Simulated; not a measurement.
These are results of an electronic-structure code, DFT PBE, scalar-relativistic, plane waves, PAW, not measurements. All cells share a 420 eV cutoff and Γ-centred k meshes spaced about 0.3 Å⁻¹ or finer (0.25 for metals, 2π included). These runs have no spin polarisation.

All energies are static (0 K, no zero-point motion).

Compare these two cells of Ti₂TeS, each relaxed at this level.

A.

```yaml
crystal:
  lattice:
    - [3.44605, 0.00000, 0.00000]
    - [-1.72302, 2.98437, 0.00000]
    - [0.00000, 0.00000, 6.96959]
  atoms:
    - { symbol: Ti, position: [0.66667, 0.33333, 0.71878] }
    - { symbol: Ti, position: [0.66667, 0.33333, 0.28122] }
    - { symbol: Te, position: [0.00000, 0.00000, 0.00000] }
    - { symbol: S, position: [0.33333, 0.66667, 0.50000] }
```

B.

```yaml
crystal:
  lattice:
    - [3.46037, 0.00000, 0.00000]
    - [-1.73018, 2.99677, 0.00000]
    - [0.00000, 0.00000, 6.93011]
  atoms:
    - { symbol: Ti, position: [0.33333, 0.66667, 0.72047] }
    - { symbol: Ti, position: [0.33333, 0.66667, 0.27953] }
    - { symbol: Te, position: [0.00000, 0.00000, 0.00000] }
    - { symbol: S, position: [0.00000, 0.00000, 0.50000] }
```

**Question.** Which form is favoured at zero pressure, and by what margin per atom?

**Answer.** B is lower, by 30 meV/atom. A has space group P-6m2 (No. 187), 17.9 Å³/atom and no gap on its mesh; B has Te and S ordered on tungsten carbide sites, space group P-6m2 (No. 187), 18.0 Å³/atom and no gap. In A, Ti has 3 S at 2.51 Å, 3 Te at 2.79 Å and 1 Ti at 3.05 Å; Te is surrounded by 6 Ti at 2.79 Å; S has 6 Ti at 2.51 Å. In B, Ti is surrounded by 3 S at 2.52 Å, 3 Te at 2.78 Å and 1 Ti at 3.06 Å; around Te lie 6 Ti at 2.78 Å, 6 Te at 3.46 Å and 2 S at 3.47 Å; S has 6 Ti at 2.52 Å, 6 S at 3.46 Å and 2 Te at 3.47 Å. Both come from trial cells of a structure search, whose lowest cell (Pnma, 18.2 Å³/atom) lies 12 meV/atom below the lower of the two.

The k mesh leaves some 4 meV/atom of noise in the energy of each metallic cell. These runs have no spin–orbit coupling, which can matter for Te. Trial moments fell under 0.15 μB along the way in P-6m2; another start might hold them. With atoms moved at random, A and B came back. Some types were kept out of the candidates beforehand, so the set may lack a known form.

Run times: 5 of the runs behind this (PBE cell relaxation; inputs of 4 to 16 atoms) took 16 to 84 s of wall time each (median 38 s), on 1 to 4 threads of Intel Xeon 6975P-C (Granite Rapids). Launch command of the longest: `dft run input.yaml --threads 4 --pin off --max-ram 10240MiB --backend cpu --events-out ev --progress --plain --runs-dir out`. The hosts were shared with other jobs. The program was a development build.
